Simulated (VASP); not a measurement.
Crystal: CuS.

```xyz
2
Lattice="3.4355 0.0000 0.0000 -1.7178 2.9753 0.0000 0.0000 0.0000 3.3529" Properties=species:S:1:pos:R:3 pbc="T T T"
Cu    0.0000    0.0000    0.0000
S     1.7178    0.9918    1.6765
```

Measurements of this composition are mostly on another form, of space group No. 194.

Base run:

- Program: VASP 6.6.1
- Functional: PBEsol
- Potentials or basis: VASP PAW PBE potentials, release 64 (Cu, S)
- Cutoff: 520 eV
- k mesh: 6 × 6 × 6
- Occupations: gaussian, width 0.05 eV
- Spin: collinear spin, ferromagnetic start
- Starting moments: [0.6, 0.0] μB
- Hubbard terms: Cu d U = 7 eV

Its results: band gap on the k mesh none (metal or under the smearing width); pressure -13.0 GPa; net moment 0.11 μB per cell.

Task: The run is repeated on the same cell with these changes: spin from collinear spin, ferromagnetic start to collinear spin, zero start; moments at the start from [0.6, 0.0] to [0.0, 0.0]. What comes out?

Result: Band gap on the k mesh none (metal or under the smearing width); pressure -13.1 GPa; net moment 0.00 μB per cell.

Caveats: the PAW data sets were made with another functional, which shifts forces and pressure a little.

Time and hardware: of two timed runs behind this (PBEsol+U single point; inputs of 2 atoms), the shorter took 29 s of wall time and the longer 37 s, on one MPI rank of Intel Xeon Platinum 8259CL (Skylake/Cascade Lake). Launch command: `mpirun -np 1 vasp_std > vasp.out`. The hosts were shared, so the times are rough.
